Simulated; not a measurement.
Two free-standing sheets computed with a PAW code: SnO2 (2H monolayer, relaxed with r2SCAN, a = 3.062 Å); WGe2N4 (MoSi2N4-type monolayer, relaxed with r2SCAN, a = 2.998 Å). These are one-electron levels of isolated sheets against the vacuum level; interface dipoles and quasiparticle corrections are left out. No spin polarisation and no zero-point or thermal terms; whether a cell exists isn't addressed.

| level | SnO2 valence top (eV) | SnO2 conduction bottom (eV) | WGe2N4 valence top (eV) | WGe2N4 conduction bottom (eV) |
| --- | --- | --- | --- | --- |
| r2SCAN | -8.86 | -7.81 | -5.31 | -3.91 |
| HSE06 | -9.70 | -7.72 | -5.55 | -3.82 |
| PBE0 | -10.11 | -7.40 | -5.89 | -3.50 |

Q: Work out the band offsets of the pair with HSE06.

A: Valence offset: -5.55 − (-9.70) = 4.15 eV, with WGe2N4 on top. Conduction offset: |-7.72 − (-3.82)| = 3.90 eV, with SnO2 lower.

Q: Which type of alignment is that, and where do carriers collect?

A: Type III: the conduction bottom of SnO2 lies 2.17 eV below the valence top of WGe2N4, so charge would flow and shift the levels. All levels in the table give this type.

Q: What is the lattice mismatch?

A: (2.998 − 3.062)/3.062 = -2.1 %, so a stack forms a moiré pattern or strains both layers.

Q: Do the edges of WGe2N4 straddle the water redox levels at pH 0, −4.44 and −5.67 eV?

A: The conduction bottom, -3.82 eV, lies 0.62 eV above H⁺/H₂, and the valence top, -5.55 eV, 0.12 eV above O₂/H₂O: too close to call, since an edge lies within 0.15 eV of a redox level.

Where an edge lies off the special points, it is a point of the mesh or the k point where a search put PBE's edge or least direct gap, reused for the other functionals, whose own edges may lie a little apart.

The meshes of the hybrids are coarse, so their gaps aren't converged to the digits shown.

Cost: 12 timed runs behind this (inputs of 3 to 7 atoms) needed 12 s to 2.1 min of wall time each (median 30 s), on 1 to 4 threads of AMD EPYC 7R13 (Zen 3) or Arm Neoverse V2, plus one NVIDIA H100 GPU for 4 of the runs. For example: PBE band structure (2 runs), 12 to 13 s each on 1 to 4 threads; HSE06 single point (2 runs), 47 s to 2.1 min each on 1 to 4 threads, plus one NVIDIA H100 GPU for one of the runs. Each time covers all that its run computed. The hosts were shared, so the times are rough. The program was a development build.
